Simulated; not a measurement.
## Structure types of GaAs compared at 100 GPa

Structure types of GaAs are relaxed in primitive cells with their symmetry kept at 100 GPa, on PAW files; LAPW relaxes the small cells further and takes the PAW cell for the others (marked *). The enthalpy is E + pV at zero temperature, without zero-point motion. Only the types listed were tried, and differences under about 5 meV/atom are mesh noise. The real phase may be another.

Computed with an electronic-structure code; functional PBE, scalar-relativistic. Settings: Fermi–Dirac smearing of 0.08 eV, no spin polarisation. Methods: LAPW: all electrons, basis error target 0.5 meV/atom; PAW: frozen-core files, cutoff 420 eV.

k meshes: rocksalt 15×15×15, CsCl 15×15×15, zincblende 13×13×13, wurtzite 10×10×6, NiAs 12×12×7.

```json
{"start type": "rocksalt", "ends as": "rocksalt, Fm-3m", "a, b, c (Å)": "4.607, 4.607, 4.607", "V (Å³/atom)": "12.22", "H − H(lowest), LAPW (meV/atom)": "193.1"}
{"start type": "CsCl", "ends as": "CsCl, Pm-3m", "a, b, c (Å)": "2.852, 2.852, 2.852", "V (Å³/atom)": "11.60", "H − H(lowest), LAPW (meV/atom)": "0.0"}
{"start type": "zincblende", "ends as": "zincblende, F-43m", "a, b, c (Å)": "4.840, 4.840, 4.840", "V (Å³/atom)": "14.17", "H − H(lowest), LAPW (meV/atom)": "?"}
{"start type": "wurtzite*", "ends as": "distorted wurtzite, P6_3mc", "a, b, c (Å)": "3.300, 3.300, 5.948", "V (Å³/atom)": "14.03", "H − H(lowest), LAPW (meV/atom)": "1457.1"}
{"start type": "NiAs*", "ends as": "NiAs, P6_3/mmc", "a, b, c (Å)": "3.043, 3.043, 6.049", "V (Å³/atom)": "12.13", "H − H(lowest), LAPW (meV/atom)": "?"}
```

Q: Give the missing entry: row "zincblende", column "H − H(lowest), LAPW (meV/atom)".

A: 1469.4.

Q: Give the missing entry: row "NiAs*", column "H − H(lowest), LAPW (meV/atom)".

A: 236.3.

Q: Split the lead of CsCl over rocksalt into energy and pV.

A: For rocksalt less CsCl: ΔE = -190.6 meV/atom, and p·ΔV = 100 GPa × +0.6148 Å³ × 6.242 meV/(GPa·Å³) = +383.7 meV/atom, together 193.1 meV/atom. CsCl wins by its smaller volume, against the internal energy.

Run times: 10 timed runs behind this (inputs of 2 to 4 atoms) needed 10 s to 2.1 min of wall time each (median 47 s), on one thread of Intel Xeon Platinum 8488C (Sapphire Rapids). Launch command: `dft run input.yaml --threads 1 --pin off --max-ram 3584MiB --backend cpu --events-out ev --progress --plain --runs-dir out`. The hosts were shared, so the times are rough. The program was a development build.
